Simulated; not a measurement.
TePd: the effect of target pressure

The system is TePd.

```
Pd Te
1.0
     4.03477    0.00000    0.00000
    -2.01739    3.49422    0.00000
     0.00000    0.00000    3.93774
Pd Te
1 1
Direct
  0.00000 0.00000 0.00000
  0.66667 0.33333 0.50000
```

Measurements of this composition are mostly on another form, of space group No. 194.

Alike in all runs:

```yaml
Program: an electronic-structure code
Task: relaxation of cell and atoms
Functional: r2SCAN
Potentials_or_basis: built-in PAW
Cutoff: "500 eV (not typed: the program's choice for these potentials)"
k_mesh: 8 × 8 × 7
Occupations: fermi-dirac, width 0.05 eV
Spin: no spin polarisation
```

Each run relaxes the cell or the atoms first.

| target pressure | relaxed volume (Å³/atom) |
| --- | --- |
| 0 GPa | ? |
| 2 GPa | 22.15 |
| 5 GPa | 21.54 |
| 10 GPa | 20.70 |
| 20 GPa | 18.72 |
| 30 GPa | 17.44 |

What does the run with target pressure 0 GPa give?

Relaxed volume 22.62 Å³/atom.

Worked out: A parabola through the other rows of the relaxed volume, of slope -0.221 Å³/atom per GPa there, extrapolates to 22.63 Å³/atom, against the run's 22.62.

Caveats: the volume moved by over 15 %; the plane-wave basis is chosen anew once the cell has moved, so the energies of steps on either side of that aren't comparable; the PAW data sets come from PBE, with cores solved anew for the run's functional, which leaves a small shift of forces and pressure.

Time and hardware: 6 timed runs behind this (r2SCAN cell relaxation; inputs of 2 atoms) took 76 s to 1.7 min of wall time each (median 90 s), on 2 threads of Arm Neoverse V1. Launch command: `dft run input.yaml --threads 2 --pin off --max-ram 5632MiB --backend cpu --events-out ev --progress --plain --runs-dir out`. The hosts were shared, and the program was a development build.
